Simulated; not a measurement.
Stability checks on a candidate for Pd2PtS6

The cell was found from a structure generator's guess, not taken from experiment.

These are results of DFT PBE, scalar-relativistic, plane waves, PAW, not measurements. The final run on the 9-atom cell used 420 eV, a Γ-centred 6×6×6 mesh, 0.02 eV smearing and no spin polarisation.

```yaml
crystal:
  lattice:
    - [6.17050, 0.00000, 0.00000]
    - [-3.08525, 5.34381, 0.00000]
    - [0.00000, 0.00000, 6.27309]
  atoms:
    - { symbol: Pd, position: [0.66667, 0.33333, 0.00000] }
    - { symbol: Pd, position: [0.33333, 0.66667, 0.00000] }
    - { symbol: Pt, position: [0.00000, 0.00000, 0.00000] }
    - { symbol: S, position: [0.66688, 0.66688, 0.19700] }
    - { symbol: S, position: [0.33312, 0.00000, 0.19700] }
    - { symbol: S, position: [0.00000, 0.33312, 0.19700] }
    - { symbol: S, position: [0.00000, 0.66688, 0.80300] }
    - { symbol: S, position: [0.66688, 0.00000, 0.80300] }
    - { symbol: S, position: [0.33312, 0.33312, 0.80300] }
```

Energies over the elements count from the elements' standard structures at the same level, with no fitted energy shifts.

Task: These tests were run: energy against the elements; random kick, then relaxation without symmetry; elastic tensor. What do they show?

Result:

```csv
test,result
energy against the elements,−0.247 eV/atom
"random kick, then relaxation without symmetry",returns
elastic tensor,least eigenvalue 0 GPa
```

It fails none of these tests. Whether a mixture of other phases lies lower isn't tested here. Phonons away from Γ weren't computed.

Weakly bound directions are ill-defined at this level, which has no dispersion term. Spin–orbit coupling, which can matter for Pt, is left out. The reference form of S is held partly by dispersion forces, which this level lacks. The kick test ran on a coarse mesh. The run for the elastic tensor used a 6×6×6 k mesh.

Wall times with 9 atoms in the input, where recorded: PBE single point, 3.4 s; PBE cell relaxation (3 runs), 25 to 67 s each; PBE elastic-constant run, 13 min. They ran on one thread of Intel Xeon 6975P-C (Granite Rapids). Launch command: `dft run input.yaml --threads 1 --pin off --max-ram 2560MiB --backend cpu --events-out ev --progress --plain --runs-dir out`. This isn't a like-for-like benchmark. The hosts were shared, and the program was a development build.
